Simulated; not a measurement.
# What DFT gives for BaAlGeH

```
Ba Al Ge H
1.0
     2.12932    3.68885   -5.03074
    -2.25351    3.93286    0.12430
     2.03661    3.97994    5.20211
Ba Al Ge H
2 2 2 2
Direct
  0.00686 0.99127 0.99687
  0.51252 0.97122 0.51902
  0.06473 0.67480 0.60171
  0.57512 0.66799 0.10938
  0.43090 0.37153 0.88185
  0.94492 0.31590 0.39805
  0.39172 0.65873 0.27193
  0.89417 0.65250 0.77221
```

Single point with PBE, no spin polarisation. Cutoff 420 eV, PAW datasets, 3×5×3 (shifted by 0.5, 0.5, 0 steps) k mesh, fermi-dirac filling (width 0.0384 eV).

(1) How is the charge shared?

(2) Is it stable against the elements?

(3) Which atom feels the largest force, and which way?

(4) Is the cell too large or too small?

(5) What is the band gap?

Origin: a known structure type with other elements, at an estimated volume, so it need not be a known compound. Caveats: an odd or shifted mesh can miss the band edges, so this level's true gap may be smaller.

Results:

(1) Bader charges in e: Ba +1.22, Al +1.44 to +1.59, Ge -1.99 to -1.91, H -0.78. In the mean Al gives up most and Ge takes most.

(2) -0.48 eV an atom against the elements' usual phases (free molecules for gases, crystals otherwise, with no correction for O₂ or N₂), so it is bound against them; other compounds may still compete. Relaxing would lower it.

(3) The largest is on Ge5: 1.38 eV/Å, components (1.38, 0.08, 0.08). It makes 149° with the line to a nearest neighbour, Al3 at 2.44 Å, pointing away from it.

(4) The pressure is 0.8 GPa (compression positive), so with the atoms held at these fractions the cell would first expand; the forces are large, so a full relaxation may end otherwise. The principal stresses -4.5, 2.1, 4.7 GPa differ, so its shape would change too.

(5) The gap on the k mesh is 0.94 eV; the mesh may miss the band edges, so the true gap of this level can be smaller.

The run behind this (8 atoms in its input) took 1.8 min of wall time on one thread (processor not recorded). The program was a development build.
